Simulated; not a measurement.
Computed with an electronic-structure code, DFT PBE, scalar-relativistic, plane waves, PAW. Settings: cutoff 420 eV, Γ-centred meshes spaced at most about 0.3 Å⁻¹, and about 0.25 Å⁻¹ or finer for metals (2π included), Gaussian smearing. No spin polarisation.

These are static total energies at zero pressure.

Question: Order these relaxed structures of Si2Ru2N by energy, lowest first, with the energy over the lowest of them.
A.

```
CELL_PARAMETERS angstrom
3.34834 0.00000 0.00000
0.00000 3.34834 0.00000
0.00000 0.00000 6.20640
ATOMIC_POSITIONS crystal
Si 0.00000 0.00000 0.28915
Si 0.00000 0.00000 0.71085
Ru 0.50000 0.50000 0.20978
Ru 0.50000 0.50000 0.79022
N 0.00000 0.00000 0.00000
```

B.

```
CELL_PARAMETERS angstrom
2.80416 0.00000 0.00000
-1.40208 2.42848 0.00000
0.00000 0.00000 8.38410
ATOMIC_POSITIONS crystal
Si 0.33333 0.66667 0.15652
Si 0.66667 0.33333 0.84348
Ru 0.33333 0.66667 0.63483
Ru 0.66667 0.33333 0.36517
N 0.00000 0.00000 0.00000
```

Answer: B (0 meV/atom), A (818 meV/atom). Forms: B P-3m1; A P4/mmm. Counting Ru or Si atoms around N (for each partner element, those within 1.25 times its shortest distance or 1.15 times the sum of covalent radii, where it is the nearest in units of that sum or under 1.3; a plus sign parts groups by distance over the sum of covalent radii): B has N 6; A has N 2+8. Both come from invented guesses.

Cells relaxed within their symmetry can be saddle points. Some structure types and database cells were kept out of the candidates from the start, so a known form may be missing.
